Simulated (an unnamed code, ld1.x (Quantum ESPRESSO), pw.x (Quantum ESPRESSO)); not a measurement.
Ge (Z = 32): does the TM potential hold in the solid?

ld1.x (Quantum ESPRESSO) 7.5 input, shortened:

```
&input
   title='Ge', zed=32., rel=1, dft='PBE', iswitch=3,
   config='[Ar] 3d10 4s2 4p1.5 4d-2'
 /
 &inputp
   pseudotype=2, tm=.true., lloc=1,
   nlcc=.false.
 /
3
4S  1  0   2.00   0.00  1.25  1.25  0.0
4D  3  2  -2.00   0.45  1.15  1.15  0.0
4P  2  1   1.50   0.00  1.45  1.45  0.0
 &test
   configts(1)='4s2 4p1.5'
 /
```

Crystal test: fcc Ge in pw.x 7.5, no spin, 13³ k-points, Fermi–Dirac smearing 0.01 Ry, cutoffs 170/680 Ry. The reference is all-electron LAPW (unnamed code) with the same functional, mesh and smearing; V0 and B0 come from Birch–Murnaghan fits to the pressures at five volumes. Errors are pseudo minus all-electron; Δ is the rms difference of the E(V) curves that follow from these fits, minima aligned, over ±6 % about the mean V0. Mesh and smearing are coarse, so the numbers serve the comparison and aren't converged zero-temperature values; the lattice is a test structure that the element need not adopt.

All-electron: a0 = 4.278 Å (V0 = 19.58 Å³/atom), B0 = 60.8 GPa.

**Question.** How far does the potential miss the all-electron equation of state?

**Answer.** mean pressure error (GPa): -6.83. The pressure does not cross zero within the volumes sampled, so no fit is given. This is a poor potential for the solid.

```csv
V (Å³/atom),P all-electron (GPa),P pseudo (GPa)
18.596,3.50,-4.58
19.086,1.64,-5.76
19.575,0.01,-6.77
20.064,-1.41,-7.62
20.554,-2.66,-8.36
```

**Question.** At the middle volume, how do free energy and pressure move when the wave cutoff is lowered (ecutrho kept at four times it)?

**Answer.**

```
cutoff (Ry)  shift of F (meV/atom)  shift of P (GPa)
         76                  +61.3             -1.53
        102                  +16.1             -0.04
        136                   +6.4             -0.35
```

The run at the middle volume (84 k-points, 6 iterations) took about 41 s on one core of a shared host (Neoverse-V1, 32 threads, 247 GiB, load 14).
